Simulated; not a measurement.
Computed with DFT PBE, scalar-relativistic, plane waves, PAW. All cells share a 420 eV cutoff and Γ-centred k meshes spaced at most about 0.3 Å⁻¹ (about 0.25 or finer for metals, 2π included). No spin polarisation.

These are static total energies at zero pressure.

**Question.** Which of these relaxed structures of YTl₄ is the lowest in energy?
A.

```cif
data_structure
_symmetry_space_group_name_H-M 'P6/mmm'
_symmetry_Int_Tables_number 191
_cell_length_a 5.2429
_cell_length_b 5.2429
_cell_length_c 6.7204
_cell_angle_alpha 90.000
_cell_angle_beta 90.000
_cell_angle_gamma 120.000
_cell_volume 159.98
loop_
_atom_site_label
_atom_site_type_symbol
_atom_site_symmetry_multiplicity
_atom_site_Wyckoff_symbol
_atom_site_fract_x
_atom_site_fract_y
_atom_site_fract_z
_atom_site_occupancy
Y1 Y 1 a 0.00000 0.00000 0.00000 1
Tl1 Tl 4 h 0.33333 0.66667 0.25528 1
```

B.

```cif
data_structure
_symmetry_space_group_name_H-M 'I4/mmm'
_symmetry_Int_Tables_number 139
_cell_length_a 4.3401
_cell_length_b 4.3401
_cell_length_c 16.8293
_cell_angle_alpha 90.000
_cell_angle_beta 90.000
_cell_angle_gamma 90.000
_cell_volume 317.00
loop_
_atom_site_label
_atom_site_type_symbol
_atom_site_symmetry_multiplicity
_atom_site_Wyckoff_symbol
_atom_site_fract_x
_atom_site_fract_y
_atom_site_fract_z
_atom_site_occupancy
Y1 Y 2 a 0.00000 0.00000 0.00000 1
Tl1 Tl 4 d 0.00000 0.50000 0.25000 1
Tl2 Tl 4 e 0.00000 0.00000 0.40717 1
```

**Answer.** A. The other, B, lies 34 meV/atom higher. Forms: A P6/mmm; B I4/mmm. Counting all near atoms (those within 1.25 times the shortest distance at each site; a plus sign parts nearer from farther groups; a slash parts the counts of unlike sites): A has Y 12, Tl 8; B has Y 8, Tl 4+4/9. Both come from invented guesses. The lowest form computed isn't among them: it has Y and Tl ordered on fcc sites, space group C2/m (No. 12), 28.6 Å³/atom and lies 153 meV/atom below the best shown. Even the lowest of the cells shown lies +0.05 eV/atom against the elements.

Spin–orbit coupling, which can matter for Tl, is left out. Cells relaxed within their symmetry can be saddle points. Some structure types and database cells were kept out of the candidates from the start, so a known form may be missing.
